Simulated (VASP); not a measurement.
# KBH4 (P4_2/nmc) in VASP: further runs, part 2 of 2

VASP 6.6.1. Earlier steps stand in the parts before.

## (3) Electric field gradients, PBE

INCAR

```
SYSTEM = KBH4
  PREC = Accurate
  ENCUT = 520
  EDIFF = 1E-8
  ISMEAR = -1
  SIGMA = 0.15
  LREAL = .False.
  LASPH = .True.
  NELM = 80
  ALGO = Normal
  ISIF = 2
  LWAVE = .False.
  LCHARG = .False.
  GGA = PE
  LEFG = .True.
  NBANDS = 28
```

KPOINTS

```
regular mesh
0
Gamma
  6 6 4
  0 0 0
```

POSCAR

```
KBH4
1.0
    4.6836000000      0.0000000000      0.0000000000
    0.0000000000      4.6836000000      0.0000000000
    0.0000000000      0.0000000000      6.5707000000
K B H
2 2 8
Direct
    0.0000000000      0.0000000000      0.0000000000
    0.5000000000      0.5000000000      0.5000000000
    0.0000000000      0.0000000000      0.5000000000
    0.5000000000      0.5000000000      0.0000000000
    0.5000000000      0.2857365130      0.8922263728
    0.2142634870      0.0000000000      0.3922263728
    0.5000000000      0.7142634870      0.8922263728
    0.7857365130      0.0000000000      0.3922263728
    0.0000000000      0.2142634870      0.6077736272
    0.7142634870      0.5000000000      0.1077736272
    0.0000000000      0.7857365130      0.6077736272
    0.2857365130      0.5000000000      0.1077736272
```

Potentials or basis: VASP PAW PBE potentials, release 64 (K_sv, B, H).

On the command line:

```
> cat potpaw_PBE.64/K_sv/POTCAR potpaw_PBE.64/B/POTCAR potpaw_PBE.64/H/POTCAR > POTCAR
> mpirun -np 1 vasp_std > vasp.out
```

OUTCAR:

```text
SYSTEM = KBH4
   PREC = Accurate
   ENCUT = 520
   EDIFF = 1E-8
   ISMEAR = -1
   LREAL = .False.
   LASPH = .True.
   NELM = 80
   ISIF = 2
   GGA = PE

 ion  position               nearest neighbor table
   1  0.000  0.000  0.000-
   2  0.500  0.500  0.500-
   3  0.000  0.000  0.500-   6 1.23   8 1.23   9 1.23  11 1.23
   4  0.500  0.500  0.000-   5 1.23   7 1.23  10 1.23  12 1.23
   5  0.500  0.286  0.892-   4 1.23
   6  0.214  0.000  0.392-   3 1.23
   7  0.500  0.714  0.892-   4 1.23
   8  0.786  0.000  0.392-   3 1.23
   9  0.000  0.214  0.608-   3 1.23
  10  0.714  0.500  0.108-   4 1.23
  11  0.000  0.786  0.608-   3 1.23
  12  0.286  0.500  0.108-   4 1.23

  LATTYP: Found a simple tetragonal cell.
[... 1021 lines left out ...]
----------------------------------------------------------------------
 ion       V_xx      V_yy      V_zz     asymmetry (V_yy - V_xx)/ V_zz
----------------------------------------------------------------------
   1       0.775     0.775    -1.549       0.000
   2       0.775     0.775    -1.549       0.000
   3      -0.004    -0.004     0.009       0.000
   4      -0.004    -0.004     0.009       0.000
   5      -8.787    -8.742    17.529       0.003
   6      -8.787    -8.742    17.529       0.003
   7      -8.787    -8.742    17.529       0.003
   8      -8.787    -8.742    17.529       0.003
   9      -8.787    -8.742    17.529       0.003
  10      -8.787    -8.742    17.529       0.003
  11      -8.787    -8.742    17.529       0.003
  12      -8.787    -8.742    17.529       0.003
----------------------------------------------------------------------

           NMR quadrupolar parameters

 Cq : quadrupolar parameter    Cq=e*Q*V_zz/h
 eta: asymmetry parameters     (V_yy - V_xx)/ V_zz
 Q  : nuclear electric quadrupole moment in mb (millibarn)
----------------------------------------------------------------------
 ion       Cq(MHz)       eta       Q (mb)
----------------------------------------------------------------------
   1      -0.004       0.000       1.000
   2      -0.004       0.000       1.000
   3       0.000       0.000       1.000
   4       0.000       0.000       1.000
   5       0.042       0.003       1.000
   6       0.042       0.003       1.000
   7       0.042       0.003       1.000
   8       0.042       0.003       1.000
   9       0.042       0.003       1.000
  10       0.042       0.003       1.000
  11       0.042       0.003       1.000
  12       0.042       0.003       1.000
----------------------------------------------------------------------
```

stdout:

```text
POSCAR found type information on POSCAR K B H
 POSCAR found :  3 types and      12 ions
 scaLAPACK will be used
 LDA part: xc-table for (Slater+PW92), standard interpolation
 POSCAR, INCAR and KPOINTS ok, starting setup
 FFT: planning ... GRIDC
 FFT: planning ... GRID_SOFT
 FFT: planning ... GRID
 WAVECAR not read
 entering main loop
ion   1

ion   2

ion   3

ion   4

ion   5

ion   6

ion   7

ion   8

ion   9

ion  10

ion  11

ion  12
```

Wall time 2.2 min (1 thread of Intel Xeon Platinum 8259CL at 2.50GHz (Skylake/Cascade Lake), shared host); peak memory 0.3 GiB.

Results:

```
Free energy            : -47.3553 eV
Pressure               : 0.6 GPa
Largest force          : 0.013 eV/Å
Band gap on the k mesh : 6.10 eV, indirect (least direct gap 6.13 eV)
```

Forces on the atoms (eV/Å):
```
K    0.000  0.000  0.000
K    0.000  0.000  0.000
B    0.000  0.000  0.000
B    0.000  0.000  0.000
H    0.000 -0.011 -0.007
H    0.011  0.000 -0.007
H    0.000  0.011 -0.007
H   -0.011  0.000 -0.007
H    0.000  0.011  0.007
H    0.011  0.000  0.007
H    0.000 -0.011  0.007
H   -0.011  0.000  0.007
```

Levels at points of the mesh, in eV from the valence-band top:
```csv
k point,band 14,band 15,band 16,band 17,band 18,band 19
"(0.00, 0.00, 0.00)",-0.29,0.00,0.00,6.15,6.59,7.75
"(0.50, 0.00, 0.00)",-0.54,-0.34,-0.34,7.44,7.44,8.08
"(0.50, 0.50, 0.00)",-0.60,-0.32,-0.32,6.10,6.10,8.45
"(0.00, 0.00, 0.50)",-0.40,-0.06,-0.06,6.45,6.45,7.78
"(0.50, 0.00, 0.50)",-0.44,-0.35,-0.35,7.18,7.18,8.85
"(0.50, 0.50, 0.50)",-0.86,-0.53,-0.53,7.68,7.68,7.68
```

Electric field gradients, principal values (V/Å²):
```csv
atom,Vxx,Vyy,Vzz
1 K,0.775,0.775,-1.549
2 K,0.775,0.775,-1.549
3 B,-0.004,-0.004,0.009
4 B,-0.004,-0.004,0.009
5 H,-8.742,-8.787,17.529
6 H,-8.742,-8.787,17.529
7 H,-8.742,-8.787,17.529
8 H,-8.742,-8.787,17.529
9 H,-8.742,-8.787,17.529
10 H,-8.742,-8.787,17.529
11 H,-8.742,-8.787,17.529
12 H,-8.742,-8.787,17.529
```

A k mesh can miss the band edges.
